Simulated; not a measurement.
Relaxing SeS

All numbers below come from DFT PBE, scalar-relativistic, plane waves, PAW. Cutoff 420 eV, Γ-centred k mesh, Gaussian smearing, no spin polarisation in the final step.

The start is a random cell of SeS with space group C2 (No. 5), drawn with lower limits on the distances.

```yaml
crystal:
  lattice:
    - [3.54311, -2.47756, 0.00000]
    - [3.54311, 2.47756, 0.00000]
    - [-0.99332, 0.00000, 5.57745]
  atoms:
    - { symbol: Se, position: [0.58344, 0.74989, 0.24565] }
    - { symbol: Se, position: [0.25011, 0.41656, 0.75435] }
    - { symbol: S, position: [0.92649, 0.40685, 0.25982] }
    - { symbol: S, position: [0.59315, 0.07351, 0.74018] }
```

Steps on the 4×4×4 mesh (4 atoms). 12 of 34 steps are shown, and the free energy counts from the last. Trial steps that were taken back and renewals of the plane-wave basis can be among the rows.

| step | ΔF (meV/atom) | V (Å³/atom) | P (GPa) | largest force component (eV/Å) |
| --- | --- | --- | --- | --- |
| 1 | 1712.0 | 24.48 | 37.97 | 19.777 |
| 4 | 208.8 | 27.58 | 1.21 | 0.142 |
| 7 | 165.5 | 31.58 | -0.13 | 0.128 |
| 10 | 160.8 | 31.19 | -0.29 | 0.031 |
| 13 | 136.6 | 26.83 | 1.52 | 0.283 |
| 16 | 62.6 | 30.40 | -2.42 | 0.468 |
| 19 | 25.9 | 30.46 | -0.14 | 0.100 |
| 22 | 14.0 | 32.36 | 0.34 | 0.095 |
| 25 | 13.1 | 32.93 | 0.28 | 0.082 |
| 28 | 5.1 | 33.90 | 0.08 | 0.107 |
| 31 | 1.2 | 36.69 | -0.02 | 0.052 |
| 34 | 0.0 | 37.95 | -0.05 | 0.021 |

A final relaxation ran on a 6×6×6 mesh. The relaxed crystal, C2 (No. 5):

```cif
data_structure
_symmetry_space_group_name_H-M 'C2'
_symmetry_Int_Tables_number 5
_cell_length_a 9.3690
_cell_length_b 5.8762
_cell_length_c 5.5137
_cell_angle_alpha 90.000
_cell_angle_beta 94.161
_cell_angle_gamma 90.000
_cell_volume 302.75
loop_
_atom_site_label
_atom_site_type_symbol
_atom_site_symmetry_multiplicity
_atom_site_Wyckoff_symbol
_atom_site_fract_x
_atom_site_fract_y
_atom_site_fract_z
_atom_site_occupancy
Se1 Se 4 c 0.59790 0.05890 0.14554 1
S1 S 4 c 0.58831 0.76450 0.40206 1
```

```yaml
Volume_per_atom: 37.8 Å³
Density: 2.4 g/cm³
Energy_over_the_elements: 0.041 eV/atom
Gap_on_the_6×6×6_mesh: 1.43 eV
```

Energies over the elements count from the elements' standard structures at the same level, with no empirical corrections.

The final run used a 6×6×6 mesh on its 4-atom cell and 0.02 eV smearing. Weakly bound directions are ill-defined at this level, which has no dispersion term.

A structure relaxed within its symmetry needn't be a true minimum.

Time and hardware: 4 timed runs behind this (inputs of 3 to 32 atoms) took 9.8 s to 3.5 min of wall time each, on 1 to 10 threads of Intel Xeon Platinum 8259CL (Skylake/Cascade Lake), where recorded. Some hosts were shared, and the program was a development build.
